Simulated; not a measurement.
All numbers below come from DFT PBE, scalar-relativistic, plane waves, PAW. All cells share a 420 eV cutoff and Γ-centred k meshes spaced about 0.3 Å⁻¹ or finer (0.25 for metals, 2π included). No spin polarisation.

Temperature and zero-point effects are left out.

Two forms of TaSnO were relaxed alike.

A.

Space group P4/mmm (No. 123). a = 4.062 Å, b = 4.062 Å, c = 3.858 Å, α = 90.00°, β = 90.00°, γ = 90.00°
```json
{"atom": "Ta", "site": "1a", "symmetry": "4/mmm", "x": "0.0000", "y": "0.0000", "z": "0.0000"}
{"atom": "Sn", "site": "1c", "symmetry": "4/mmm", "x": "0.5000", "y": "0.5000", "z": "0.0000"}
{"atom": "O", "site": "1b", "symmetry": "4/mmm", "x": "0.0000", "y": "0.0000", "z": "0.5000"}
```

B.

Space group I4mm (No. 107). a = 2.948 Å, b = 2.948 Å, c = 11.539 Å, α = 90.00°, β = 90.00°, γ = 90.00°
```json
{"atom": "Ta", "site": "2a", "symmetry": "4mm", "x": "0.5000", "y": "0.5000", "z": "0.2171"}
{"atom": "Sn", "site": "2a", "symmetry": "4mm", "x": "0.0000", "y": "0.0000", "z": "0.0093"}
{"atom": "O", "site": "2a", "symmetry": "4mm", "x": "0.0000", "y": "0.0000", "z": "0.2736"}
```

Task: Which form is favoured at zero pressure, and by what margin per atom?

Result: B is lower, by 17 meV/atom. A has space group P4/mmm (No. 123), 21.2 Å³/atom and no gap on its mesh; B has space group I4mm (No. 107), 16.7 Å³/atom and no gap. Counting O atoms around Sn and Ta (those within 1.25 times the shortest such distance or 1.15 times the sum of covalent radii; a plus sign parts nearer from farther groups; the shortest distance is added where it is long for a bond), A has Ta 2, Sn 8 from 3.5 Å and B has Ta 4, Sn 1+4 from 3.0 Å. The denser one is the lower, and pressure would at first widen the difference. In A, around Ta lie 2 O at 1.93 Å and 4 Sn at 2.87 Å; around Sn lie 4 Ta at 2.87 Å; O has 2 Ta at 1.93 Å. In B, around Ta lie 4 O at 2.18 Å, 4 Ta at 2.95 Å, 4 Sn at 3.18 Å and 1 Sn at 3.37 Å; Sn is surrounded by 4 Sn at 2.95 Å, 1 O at 3.05 Å, 4 Ta at 3.18 Å, 1 Ta at 3.37 Å and 4 O at 3.43 Å; O is surrounded by 4 Ta at 2.18 Å, 4 O at 2.95 Å, 1 Sn at 3.05 Å and 4 Sn at 3.43 Å. Both come from trial cells of a structure search, whose lowest cell (P4/mmm, 21.1 Å³/atom) lies 80 meV/atom below the lower of the two.

For metals, differences of a few meV/atom aren't resolved. These runs have no spin–orbit coupling, which can matter for Ta. In P4/mmm, I4mm an odd number of electrons in the primitive cell allows no gap without spin; a larger cell or a magnetic state could open one. Trial moments fell under 0.15 μB along the way in P4/mmm and I4mm; another start might hold them. With atoms moved at random, A (by 97 meV/atom) fell into a lower structure. B had no clear such test and can be a saddle point. Some types were kept out of the candidates beforehand, so the set may lack a known form.

Wall-clock times, where recorded: PBE single point (4 runs, 3 atoms), 5.6 to 21 s each; PBE cell relaxation (3 runs, 3 to 6 atoms), 42 s to 4.7 min each. They ran on one thread of Arm Neoverse V2. Launch command: `dft run input.yaml --threads 1 --pin off --max-ram 2560MiB --backend cpu --events-out ev --progress --plain --runs-dir out`. The times give a sense of scale, and aren't a controlled comparison. The hosts were shared with other jobs. The program was a development build.
